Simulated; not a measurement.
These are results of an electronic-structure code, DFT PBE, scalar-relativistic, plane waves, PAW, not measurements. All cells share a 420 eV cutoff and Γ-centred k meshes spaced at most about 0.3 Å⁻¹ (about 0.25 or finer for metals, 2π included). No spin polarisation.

These are static total energies at zero pressure.

Problem. Which of these relaxed structures of ScGa₃P₂ is the lowest in energy?
A.

```
CELL_PARAMETERS angstrom
5.06898 0.00000 0.00000
0.00000 5.06898 0.00000
0.00000 0.00000 5.40847
ATOMIC_POSITIONS crystal
Sc 0.50000 0.50000 0.00000
Ga 0.50000 0.50000 0.50000
Ga 0.00000 0.00000 0.24612
Ga 0.00000 0.00000 0.75388
P 0.00000 0.50000 0.00000
P 0.50000 0.00000 0.00000
```

B.

```
CELL_PARAMETERS angstrom
4.86934 0.00000 0.00000
-2.43467 4.21697 0.00000
0.00000 0.00000 5.47588
ATOMIC_POSITIONS crystal
Sc 0.00000 0.00000 0.50000
Ga 0.00000 0.00000 0.00000
Ga 0.33333 0.66667 0.50000
Ga 0.66667 0.33333 0.50000
P 0.33333 0.66667 0.00000
P 0.66667 0.33333 0.00000
```

C.

```
CELL_PARAMETERS angstrom
3.78379 0.00000 0.00000
0.00000 3.86585 0.00000
0.00000 0.00000 7.47806
ATOMIC_POSITIONS crystal
Sc 0.50000 0.00000 0.50000
Ga 0.00000 0.50000 0.50000
Ga 0.50000 0.50000 0.16991
Ga 0.50000 0.50000 0.83009
P 0.00000 0.00000 0.76459
P 0.00000 0.00000 0.23541
```

D.

```
CELL_PARAMETERS angstrom
5.24940 0.00000 0.00000
-2.62470 4.54611 0.00000
0.00000 0.00000 4.53641
ATOMIC_POSITIONS crystal
Sc 0.00000 0.00000 0.00000
Ga 0.50000 0.00000 0.50000
Ga 0.00000 0.50000 0.50000
Ga 0.50000 0.50000 0.50000
P 0.66667 0.33333 0.00000
P 0.33333 0.66667 0.00000
```

Solution. C. The next of these, D, lies 274 meV/atom higher. Forms: C Pmmm; D P6/mmm; A P4/mmm; B P6/mmm. Counting P atoms around Ga and Sc (those within 1.25 times the shortest such distance or 1.15 times the sum of covalent radii; the shortest distance is added where it is long for a bond; a slash parts the counts of unlike sites): C has Sc 4, Ga 4 from 2.7 Å/4 from 2.8 Å; D has Sc 6, Ga 4 from 2.7 Å; A has Sc 4, Ga 4 from 2.9 Å/8 from 3.7 Å; B has Sc 12 from 3.9 Å, Ga 2 from 2.7 Å/6 from 2.8 Å. Origin: A, B and D, invented; C, invented, then shaken at random and relaxed again.

Cells relaxed within their symmetry can be saddle points. Some types were kept out of the candidates beforehand, so the set may lack a known form.
